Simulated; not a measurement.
**Al15BN16 (wurtzite Al15BN16): relaxing the atoms and phonons**

The task, for Al15BN16 (wurtzite Al15BN16): 2 runs in a chain (relaxing the atoms and phonons).

Program: an electronic-structure code. Level of theory: DFT PBE, scalar-relativistic, plane waves, PAW. These are calculated values, not measurements.

## 1. Starting point

It takes space group P3m1 (No. 156, trigonal). Conventional cell: a = 6.169 Å, b = 6.169 Å, c = 9.930 Å, α = 90.00°, β = 90.00°, γ = 120.00°. Al (site symmetry m) is surrounded by 4 N at 1.87 to 1.92 Å. Al (site symmetry 3m) is surrounded by 4 N at 1.88 Å. Al (site symmetry m) is surrounded by 4 N at 1.87 to 1.93 Å. Around Al (site symmetry m) lie 4 N at 1.86 to 1.95 Å. Al (site symmetry m) has 4 N at 1.88 to 1.93 Å as nearest neighbours. Around Al (site symmetry 3m) lie 4 N at 1.87 to 1.90 Å. Al (site symmetry 3m) is surrounded by 4 N at 1.88 to 1.89 Å. B (site symmetry 3m) is surrounded by 4 N at 1.62 to 1.71 Å. Only part of the 16 independent sites is listed.

Structure file:

```
Al B N
1.0
     6.16936    0.00000    0.00000
    -3.08468    5.34282    0.00000
     0.00000    0.00000    9.93050
Al B N
15 1 16
Direct
  0.33188 0.16812 0.24363
  0.16667 0.33333 0.49915
  0.33000 0.17000 0.75503
  0.16218 0.83109 0.00079
  0.33188 0.66376 0.24363
  0.16902 0.83451 0.49985
  0.33000 0.66000 0.75503
  0.66891 0.33782 0.00079
  0.83624 0.16812 0.24363
  0.66549 0.33098 0.49985
  0.84000 0.17000 0.75503
  0.66891 0.83109 0.00079
  0.83333 0.66667 0.25196
  0.66549 0.83451 0.49985
  0.83333 0.66667 0.74942
  0.16667 0.33333 0.00634
  0.16667 0.33333 0.16922
  0.33233 0.16767 0.43680
  0.16667 0.33333 0.68843
  0.31763 0.18237 0.94891
  0.16487 0.83243 0.19071
  0.33233 0.66466 0.43680
  0.17018 0.83509 0.69375
  0.31763 0.63527 0.94891
  0.66757 0.33513 0.19071
  0.83534 0.16767 0.43680
  0.66491 0.32982 0.69375
  0.86473 0.18237 0.94891
  0.66757 0.83243 0.19071
  0.83333 0.66667 0.44363
  0.66491 0.83509 0.69375
  0.83333 0.66667 0.93947
```

## 2. Relaxing the atoms: Al15BN16 (wurtzite Al15BN16), no spin

It takes the final geometry of an earlier run: the cell is strained.

The input, input.yaml:

```yaml
crystal:
  lattice:
    - [6.1693552628, 0.0, 0.0]
    - [-3.0846776314, 5.3428183825, 0.0]
    - [0.0, 0.0, 9.9304998768]
  atoms:
    - { symbol: Al, position: [0.3318786059, 0.1681213941, 0.2436341632] }
    - { symbol: Al, position: [0.1666666667, 0.3333333333, 0.4991498579] }
    - { symbol: Al, position: [0.3299990213, 0.1700009787, 0.7550289118] }
    - { symbol: Al, position: [0.1621807993, 0.8310903997, 0.0007873153] }
    - { symbol: Al, position: [0.3318786059, 0.6637572118, 0.2436341632] }
    - { symbol: Al, position: [0.1690167932, 0.8345083966, 0.4998491444] }
    - { symbol: Al, position: [0.3299990213, 0.6599980426, 0.7550289118] }
    - { symbol: Al, position: [0.6689096003, 0.3378192007, 0.0007873153] }
    - { symbol: Al, position: [0.8362427882, 0.1681213941, 0.2436341632] }
    - { symbol: Al, position: [0.6654916034, 0.3309832068, 0.4998491444] }
    - { symbol: Al, position: [0.8400019574, 0.1700009787, 0.7550289118] }
    - { symbol: Al, position: [0.6689096003, 0.8310903997, 0.0007873153] }
    - { symbol: Al, position: [0.8333333333, 0.6666666667, 0.2519557557] }
    - { symbol: Al, position: [0.6654916034, 0.8345083966, 0.4998491444] }
    - { symbol: Al, position: [0.8333333333, 0.6666666667, 0.749416177] }
    - { symbol: B, position: [0.1666666667, 0.3333333333, 0.0063378587] }
    - { symbol: "N", position: [0.1666666667, 0.3333333333, 0.1692163497] }
    - { symbol: "N", position: [0.3323314753, 0.1676685247, 0.4367965237] }
    - { symbol: "N", position: [0.1666666667, 0.3333333333, 0.688430047] }
    - { symbol: "N", position: [0.3176333207, 0.1823666793, 0.948914917] }
    - { symbol: "N", position: [0.1648663662, 0.8324331831, 0.1907056728] }
    - { symbol: "N", position: [0.3323314753, 0.6646629505, 0.4367965237] }
    - { symbol: "N", position: [0.17017555, 0.835087775, 0.693745675] }
    - { symbol: "N", position: [0.3176333207, 0.6352666415, 0.948914917] }
    - { symbol: "N", position: [0.6675668169, 0.3351336338, 0.1907056728] }
    - { symbol: "N", position: [0.8353370495, 0.1676685247, 0.4367965237] }
    - { symbol: "N", position: [0.664912225, 0.32982445, 0.693745675] }
    - { symbol: "N", position: [0.8647333585, 0.1823666793, 0.948914917] }
    - { symbol: "N", position: [0.6675668169, 0.8324331831, 0.1907056728] }
    - { symbol: "N", position: [0.8333333333, 0.6666666667, 0.4436341906] }
    - { symbol: "N", position: [0.664912225, 0.835087775, 0.693745675] }
    - { symbol: "N", position: [0.8333333333, 0.6666666667, 0.9394727938] }
scf:
  occupations: { method: fixed }
output:
  forces: true
  stress: true
  eigenvalues: true
  polarization: { axes: [b3], string_points: 8 }
hamiltonian:
  xc: pbe
kpoints:
  mp_grid: { grid: [4, 4, 3] }
relax:
  f_tol: 0.004
```

Launch:

```console
$ dft run input.yaml --threads 8 --pin off --max-ram 20480MiB --backend cpu --events-out ev --progress --plain --runs-dir out
```

The log of the run (excerpt; [...] marks lines left out):

```text
Warning: output.stress: scf.convergence.dr2_threshold = 1.6e-8 eV (the default of a walk held to its f_tol) is looser than the 3.2e-9 eV advised for a printed stress (1e-10 eV for each atom of the cell: 32). What an SCF threshold leaves in a stress goes as its square root, and in the free [...]
Warning: RAYON_NUM_THREADS=8 ignored (pool sized by the plan → 8); use --threads N
[...]
Pseudopotentials: kind: paw
Pseudopotential: Al, paw, valence charge 3, recommended cutoff 420 eV (normal), Al.paw
Pseudopotential: B, paw, valence charge 3, recommended cutoff 420 eV (normal), B.paw
Pseudopotential: N, paw, valence charge 5, recommended cutoff 420 eV (normal), N.paw
Functional definition: PBE
[...]
Crystal: 32 atoms, lattice volume = 327.327 Å³
Basis set: ecut = 420 eV, 6411 PW (Γ), exchange–correlation on 90×90×144 points (8 copies of the dense FFT grid, shifted against one another)
Bands: 96, of which v1, the nominal top of the filled ones, is band 64 counted from 1 (63 counted from 0)
Symmetry: 6 space group operations
Space group: P3m1 (ITA 156), of the structure as read, at distance tolerance 6.9e-5 Å
k-points: 9 of 48 (time reversal used)
[...]
SCF iter   1: F=—  HF=-14404.051765 eV  |F-HF|=—  |Δ(HF+E_count)|=         —  Δρ=1.56e-3  dr2=1.94e-2  ethr=1.77e-3  ⟨swp⟩=4.6  Hψ=3201  notcnv=0  defer=260
[...]
relax step   1: F+E_penalty+E_count = -14404.04785496 eV  Δ(F+E_penalty+E_count) = +0.000e0 eV  max|allowed force component| = 7.219e-2 eV/Å  Δτ_max = 0.0000 Å  (7 SCF iters, dr2 threshold 4.00e-7 eV, accepted)
[...]
    - { symbol: N, position: [0.31759534426501357, 0.1824046557349865, 0.9487562714096731] }
    - { symbol: N, position: [0.1648601569229376, 0.8324300784614689, 0.19051475963546743] }
    - { symbol: N, position: [0.33233569096092536, 0.6646713819218507, 0.43659712816472296] }
    - { symbol: N, position: [0.17023238376259503, 0.8351161918812975, 0.6935087042173547] }
    - { symbol: N, position: [0.3175953442650135, 0.635190688530027, 0.9487562714096731] }
    - { symbol: N, position: [0.6675699215385313, 0.3351398430770624, 0.19051475963546743] }
    - { symbol: N, position: [0.8353286180781493, 0.16766430903907467, 0.43659712816472296] }
    - { symbol: N, position: [0.6648838081187025, 0.32976761623740497, 0.6935087042173547] }
    - { symbol: N, position: [0.864809311469973, 0.1824046557349865, 0.9487562714096731] }
    - { symbol: N, position: [0.6675699215385313, 0.8324300784614689, 0.19051475963546743] }
    - { symbol: N, position: [0.8333333333333331, 0.6666666666666667, 0.4434695017988802] }
    - { symbol: N, position: [0.6648838081187023, 0.8351161918812975, 0.6935087042173547] }
    - { symbol: N, position: [0.8333333333333331, 0.6666666666666667, 0.939194424445731] }
--- Formal polarisation (Berry phase): one branch of a lattice of values; only differences between neighbouring runs are physical ---
  axis  mesh            electronic          ionic      p = total  spread (rad)  least overlap  resolved gap  δp at fixed H ≤   (phases in cycles; p mod 1; gap in eV; gap and δp judge the states as solved, not the mesh's step, its correction or the SCF's stop)
  b3    4×4×8          -0.42386293    63.26408239    62.84021946      0.069529         0.9902        3.8034           3.1e-6
  quantum along a1:   0.01884771 e/Å² =    30.197353 µC/cm²
  quantum along a2:   0.01884771 e/Å² =    30.197353 µC/cm²
  quantum along a3:   0.03033820 e/Å² =    48.607155 µC/cm²
```

It took 28 s on 8 threads of Intel Xeon 6975P-C (Granite Rapids), shared host; peak memory 1.9 GiB.

Relaxation path:

| step | energy from step 1 (eV/cell) | largest force component (eV/Å) |
| --- | --- | --- |
| 1 | 0.0000 | 0.0722 |
| 2 | -0.0010 | 0.0574 |
| 3 | -0.0019 | 0.0159 |
| 4 | -0.0019 | 0.0057 |
| 5 | -0.0020 | 0.0016 |

Step 1 is the start.

## 3. Phonons

It takes the final geometry of an earlier run.

Changes to input.yaml since step 2:

```diff
@@ -2,4 +2,4 @@
   lattice:
-    - [6.1693552628, 0.0, 0.0]
-    - [-3.0846776314, 5.3428183825, 0.0]
+    - [6.200357048, 0.0, 0.0]
+    - [-3.100178524, 5.3696667161, 0.0]
     - [0.0, 0.0, 9.9304998768]
@@ -41,6 +41,3 @@
 output:
-  forces: true
-  stress: true
   eigenvalues: true
-  polarization: { axes: [b3], string_points: 8 }
 hamiltonian:
@@ -49,3 +46,5 @@
   mp_grid: { grid: [4, 4, 3] }
-relax:
-  f_tol: 0.004
+phonons:
+  method: dfpt
+  dielectric: true
+  rigid_motions: translations
```

Launch:

```console
$ dft run input.yaml --threads 8 --pin off --max-ram 20480MiB --backend cpu --events-out ev --progress --plain --runs-dir out
```

The log of the run:

```text
Warning: RAYON_NUM_THREADS=8 ignored (pool sized by the plan → 8); use --threads N
Engine: dft, x86_64-unknown-linux-gnu
[... 5 set-up lines as earlier in the session ...]
  parameter kappa = 0.804
  parameter beta = 0.06672455060314922
  exchange = pbe_x(kappa = kappa, mu = beta*pi^2/3)
  correlation = pbe_c(beta = beta)
Crystal: 32 atoms, lattice volume = 330.625 Å³
Basis set: ecut = 420 eV, 6483 PW (Γ), exchange–correlation on 96×96×144 points (8 copies of the dense FFT grid, shifted against one another)
Bands: 96, of which v1, the nominal top of the filled ones, is band 64 counted from 1 (63 counted from 0)
[... 1 set-up line as earlier in the session ...]
k-points: 26 of 48 (irreducible under 1 space group operation, time reversal used)
Non-local potential: Al, projectors of the file, l = 0: 2, l = 1: 2, l = 2: 1
Non-local potential: B, projectors of the file, l = 0: 2, l = 1: 2, l = 2: 1
Non-local potential: N, projectors of the file, l = 0: 2, l = 1: 2, l = 2: 1
PAW form: soft (Blöchl's): semilocal exchange-correlation on the pseudo side does not see the compensation charge
PAW one-centre angular grid: Al, 110 points (default); XC on 64 Gauss nodes
PAW one-centre angular grid: B, 110 points (default); XC on 64 Gauss nodes
PAW one-centre angular grid: N, 110 points (default); XC on 64 Gauss nodes
Initial density: superposition of atomic densities (neutral atoms: chi_scale 0, normalization atom), corrected by the library's trained network
Initial wavefunctions: pseudopotential atomic-orbital guess
Functional: x = pbe(κ = 0.804, μ = 0.2195149727645171), c = pbe(β = 0.06672455060314922)
SCF iter   1: F=—  HF=-14404.079984 eV  |F-HF|=—  |Δ(HF+E_count)|=         —  Δρ=1.53e-3  dr2=1.82e-2  ethr=1.77e-3  ⟨swp⟩=4.6  Hψ=9268  notcnv=0  defer=752
preconditioner: auto → Resta (q_TF=auto, 2.329 Å⁻¹)  ε∞=4.1  [insulator: Δε(μ)=3.715 eV  Ē_g=13.155 eV  n_scr=66 (ndim 8)  ℏωp=23.1 eV  f_vac=0.000  ε∞_Penn≈4.1]
SCF iter   2: F=—  HF=-14404.076608 eV  |F-HF|=—  |Δ(HF+E_count)|=   3.38e-3  Δρ=7.54e-4  dr2=2.95e-3  ethr=1.42e-5  ⟨swp⟩=2.7  Hψ=3875  notcnv=0  defer=780
SCF iter   3: F=—  HF=-14404.076638 eV  |F-HF|=—  |Δ(HF+E_count)|=   2.99e-5  Δρ=2.85e-4  dr2=4.82e-4  ethr=2.31e-6  ⟨swp⟩=2.7  Hψ=3311  notcnv=0  defer=780
[... 4 lines left out ...]
SCF iter   8: F=—  HF=-14404.076783 eV  |F-HF|=—  |Δ(HF+E_count)|=   2.16e-8  Δρ=1.16e-6  dr2=4.36e-9  ethr=2.56e-11  ⟨swp⟩=2.0  Hψ=3497  notcnv=0  defer=633
SCF iter   9: F=—  HF=-14404.076783 eV  |F-HF|=—  |Δ(HF+E_count)|=  2.71e-10  Δρ=3.02e-7  dr2=2.40e-10  ethr=3.40e-12  ⟨swp⟩=2.2  Hψ=3414  notcnv=0  defer=633
SCF iter  10: F=-14404.076783 eV  HF=-14404.076783 eV  |F-HF|=7.28e-12  |Δ(HF+E_count)|=  1.80e-10  Δρ=9.75e-8  dr2=3.09e-11  ethr=1.00e-12  ⟨swp⟩=17.5  Hψ=18399  notcnv=0
SCF 1 converged in 10 iterations: F = -14404.076783 eV  dr2 = 3.09e-11
NSCF: frozen V_eff on 6 k-points
DFPT response loops at Γ: preconditioner auto → Resta (q_TF=auto, 2.329 Å⁻¹)  ε∞=4.0 (no band partly filled); β = 1.00, the filter's whole step (`scf.mixing.beta` (0.50) is not read by the response loops at its default; to damp them type it under 1.00, their step now; it binds the ground state too); Broyden in place of MSR1
── the response to a field inside a basis, on 6×6×4 k-points: an SCF that follows is theirs, and a resumed run solves both again ──
Bands: 65, of which v1, the nominal top of the filled ones, is band 64 counted from 1 (63 counted from 0)
k-points: 42 of 144 (irreducible under 2 space group operations, time reversal used)
[... 2 lines left out ...]
Eigensolver: Dense (42 Hₖ)
[... 7 lines left out ...]
SCF 1 converged in 6 iterations: F = -14402.926437 eV  dr2 = 1.12e-8
[... 182 lines left out ...]
        550.60      1            31.3663
        553.00      2            16.1173
        566.07      1             7.0649
        569.72      2             6.9561
        571.15      1            49.9830
        618.38      1             7.5089
        620.58      1           142.6917
        647.91      1            11.3699
        655.43      2            66.3432
        659.37      2           130.1230
        666.39      2             9.2749
        672.35      2            45.7371
        677.69      2            22.3856
        680.34      2            95.4802
        688.88      1             3.5145
        698.07      1            13.7412
        700.49      2            43.1565
        710.72      1             5.0761
        725.63      2             2.0774
        726.44      2            11.1479
        727.96      1             2.9118
        735.81      2             8.4628
        750.23      1             1.5287
        853.80      1             4.8174
    and 31 stable rows of less than 1 % of the strongest line; every row is in the event stream and, under method: dfpt, the table optical_modes.tsv
  optical modes at Γ + LO–TO along q̂ = [1.0000, 0.0000, 0.0000]:
      ω (cm⁻¹)  modes    IR ((D/Å)²/amu)
        418.48      1            20.5002
        432.41      1             3.3029
        444.85      1             3.0422
        493.98      1             3.8071
        517.28      1             8.0937
        517.63      1             4.3277
        550.60      1            31.3663
        553.00      1             8.0587
        566.07      1             7.0649
        569.72      1             3.4780
        571.15      1            49.9830
        618.38      1             7.5089
        620.58      1           142.6917
        647.91      1            11.3699
        655.43      1            33.1716
        659.37      1            65.0615
        666.39      1             4.6375
        672.35      1            22.8685
        677.69      1            11.1928
        680.34      1            47.7401
        688.88      1             3.5145
        698.07      1            13.7412
        700.49      1            21.5782
        710.72      1             5.0761
        726.44      1             5.5740
        727.96      1             2.9118
        735.81      1             4.2314
        853.80      1             4.8174
        896.17      1           254.2675
    and 64 stable rows of less than 1 % of the strongest line; every row is in the event stream and, under method: dfpt, the table optical_modes.tsv
  optical modes at Γ + LO–TO along q̂ = [0.0000, 1.0000, 0.0000]:
      ω (cm⁻¹)  modes    IR ((D/Å)²/amu)
        418.48      1            20.5002
        432.41      1             3.3029
        444.85      1             3.0422
        493.98      1             3.8071
        517.28      1             8.0937
        517.63      1             4.3277
        550.60      1            31.3663
        553.00      1             8.0587
        566.07      1             7.0649
        569.72      1             3.4780
        571.15      1            49.9830
        618.38      1             7.5089
        620.58      1           142.6917
        647.91      1            11.3699
        655.43      1            33.1716
        659.37      1            65.0615
        666.39      1             4.6375
        672.35      1            22.8685
        677.69      1            11.1928
        680.34      1            47.7401
        688.88      1             3.5145
        698.07      1            13.7412
        700.49      1            21.5782
        710.72      1             5.0761
        726.44      1             5.5740
        727.96      1             2.9118
        735.81      1             4.2314
        853.80      1             4.8174
        896.17      1           254.2675
    and 64 stable rows of less than 1 % of the strongest line; every row is in the event stream and, under method: dfpt, the table optical_modes.tsv
  optical modes at Γ + LO–TO along q̂ = [0.0000, 0.0000, 1.0000]:
      ω (cm⁻¹)  modes    IR ((D/Å)²/amu)
        418.48      2            41.0004
        509.65      2             3.4567
        517.28      2            16.1874
        553.00      2            16.1173
        569.72      2             6.9561
        655.43      2            66.3432
        659.37      2           130.1230
        666.39      2             9.2749
        672.35      2            45.7371
        677.69      2            22.3856
        680.34      2            95.4802
        700.49      2            43.1565
        726.44      2            11.1479
        735.81      2             8.4628
        837.32      1            58.6629
        898.58      1           226.2297
    and 46 stable rows of less than 1 % of the strongest line; every row is in the event stream and, under method: dfpt, the table optical_modes.tsv
```

It took 6.4 min on 8 threads of Intel Xeon 6975P-C (Granite Rapids), shared host; peak memory 4.1 GiB.

Optical levels at the zone centre, without the three acoustic modes and without the macroscopic field of LO modes (i: imaginary):

| cm⁻¹ | meV | modes | IR intensity ((D/Å)²/amu) |
| --- | --- | --- | --- |
| 171 | 21.2 | 2 | 0.27 |
| 178 | 22.1 | 2 | 0.31 |
| 220 | 27.3 | 1 | 0.00 |
| 231 | 28.6 | 2 | 0.14 |
| 241 | 29.9 | 2 | 0.20 |
| 261 | 32.4 | 2 | 0.73 |
| 263 | 32.6 | 2 | 0.00 |
| 266 | 32.9 | 1 | 0.00 |
| 286 | 35.5 | 1 | 0.00 |
| 288 | 35.7 | 2 | 1.96 |
| 291 | 36.0 | 1 | 0.00 |
| 293 | 36.3 | 1 | 0.00 |
| 301 | 37.3 | 2 | 0.00 |
| 313 | 38.8 | 2 | 0.41 |
| 322 | 40.0 | 1 | 0.16 |
| 333 | 41.3 | 1 | 0.00 |
| 347 | 43.0 | 1 | 0.27 |
| 362 | 44.9 | 1 | 0.18 |
| 370 | 45.9 | 2 | 0.38 |
| 394 | 48.9 | 2 | 0.01 |
| 418 | 51.9 | 2 | 41.00 |
| 445 | 55.2 | 1 | 3.04 |
| 494 | 61.2 | 1 | 3.81 |
| 510 | 63.2 | 2 | 3.46 |
| 517 | 64.1 | 2 | 16.19 |
| 518 | 64.2 | 1 | 4.33 |
| 551 | 68.3 | 1 | 31.37 |
| 553 | 68.6 | 2 | 16.12 |
| 566 | 70.2 | 1 | 7.06 |
| 570 | 70.6 | 2 | 6.96 |
| 570 | 70.7 | 1 | 0.00 |
| 571 | 70.8 | 1 | 49.98 |
| 613 | 76.0 | 2 | 0.13 |
| 618 | 76.7 | 1 | 7.51 |
| 621 | 76.9 | 1 | 142.69 |
| 623 | 77.2 | 2 | 1.33 |
| 641 | 79.4 | 2 | 0.73 |
| 648 | 80.3 | 1 | 11.37 |
| 649 | 80.5 | 2 | 0.01 |
| 649 | 80.5 | 1 | 0.00 |
| 653 | 81.0 | 1 | 0.00 |
| 655 | 81.3 | 2 | 66.34 |
| 659 | 81.8 | 2 | 130.12 |
| 666 | 82.6 | 2 | 9.27 |
| 672 | 83.4 | 2 | 45.74 |
| 678 | 84.0 | 2 | 22.39 |
| 680 | 84.4 | 2 | 95.48 |
| 689 | 85.4 | 1 | 3.51 |
| 695 | 86.1 | 1 | 0.00 |
| 698 | 86.5 | 1 | 13.74 |
| 700 | 86.8 | 2 | 43.16 |
| 711 | 88.1 | 1 | 5.08 |
| 722 | 89.5 | 1 | 0.47 |
| 726 | 90.0 | 2 | 2.08 |
| 726 | 90.1 | 2 | 11.15 |
| 728 | 90.3 | 1 | 2.91 |
| 736 | 91.2 | 2 | 8.46 |
| 745 | 92.4 | 1 | 0.01 |
| 750 | 93.0 | 1 | 1.53 |
| 769 | 95.4 | 2 | 0.83 |
| 817 | 101.3 | 1 | 0.05 |
| 854 | 105.9 | 1 | 4.82 |

Born effective charges (e), diagonal parts, one row a distinct site:

| atom | Z*xx | Z*yy | Z*zz | mean |
| --- | --- | --- | --- | --- |
| Al1 | 2.49 | 2.53 | 2.82 | 2.61 |
| Al2 | 2.52 | 2.52 | 2.55 | 2.53 |
| Al3 | 2.52 | 2.53 | 2.60 | 2.55 |
| Al4 | 2.47 | 2.58 | 2.68 | 2.57 |
| Al6 | 2.52 | 2.54 | 2.75 | 2.60 |
| Al13 | 2.52 | 2.52 | 2.75 | 2.59 |
| Al15 | 2.52 | 2.52 | 2.64 | 2.56 |
| B16 | 2.48 | 2.48 | 2.28 | 2.42 |
| N17 | -2.24 | -2.24 | -3.03 | -2.50 |
| N18 | -2.53 | -2.52 | -2.69 | -2.58 |
| N19 | -2.50 | -2.50 | -2.65 | -2.55 |
| N20 | -2.74 | -2.42 | -2.48 | -2.55 |
| N21 | -2.53 | -2.54 | -2.68 | -2.58 |
| N23 | -2.52 | -2.55 | -2.72 | -2.59 |
| N30 | -2.53 | -2.53 | -2.73 | -2.59 |
| N32 | -2.53 | -2.53 | -2.67 | -2.58 |

Each polar mode adds Δε = (4.92064×10⁷/V)·S/ν² along z (S its oscillator strength in e²/amu, ν in cm⁻¹, V = 330.62 Å³):

| ν (cm⁻¹) | S_zz | Δε |
| --- | --- | --- |
| 290.7 | 0.0002 | 0.00 |
| 322.5 | 0.0070 | 0.01 |
| 347.2 | 0.0118 | 0.01 |
| 362.4 | 0.0079 | 0.01 |
| 444.9 | 0.1319 | 0.10 |
| 494.0 | 0.1650 | 0.10 |
| 517.6 | 0.1876 | 0.10 |
| 550.6 | 1.3596 | 0.67 |
| 566.1 | 0.3062 | 0.14 |
| 571.1 | 2.1665 | 0.99 |
| 618.4 | 0.3255 | 0.13 |
| 620.6 | 6.1849 | 2.39 |
| 647.9 | 0.4928 | 0.17 |
| 688.9 | 0.1523 | 0.05 |
| 698.1 | 0.5956 | 0.18 |
| 710.7 | 0.2200 | 0.06 |
| 721.8 | 0.0204 | 0.01 |
| 728.0 | 0.1262 | 0.04 |
| 744.9 | 0.0002 | 0.00 |
| 750.2 | 0.0663 | 0.02 |
| 816.9 | 0.0020 | 0.00 |
| 853.8 | 0.2088 | 0.04 |

The sum is 5.22; with ε∞,zz = 4.75 that makes 9.97, and the run's static tensor has 9.98.

## 4. Results

```
step  volume (Å³/atom)  pressure (GPa)  energy (eV)  gap on the mesh (eV)  time
   2             10.23             2.1   -14404.050                  3.80  28 s
```

```
                                 quantity                                                                                value
optical modes at Γ (without the LO field)                                                                      171 to 854 cm⁻¹
                     ε∞, principal values                                                                     4.57, 4.57, 4.75
                    ε0 with the ions free                                                                       9.1, 9.1, 10.0
                        mean Born charges                                       Al +2.53 to +2.61, B +2.42, N -2.59 to -2.50 e
                   LO modes for q along z  323, 363, 446, 495, 519, 555, 567, 584, 646, 686, 693, 709, 727, 749, 837, 899 cm⁻¹
```

**Reading.** All optical modes at Γ are real, so no distortion that keeps the cell lowers the energy to second order; that says nothing of other wave vectors. The ions give 51 % of the static dielectric constant.

The gaps are Kohn-Sham values of a semilocal functional, not quasiparticle or optical gaps. Such gaps usually fall short of the measured ones.
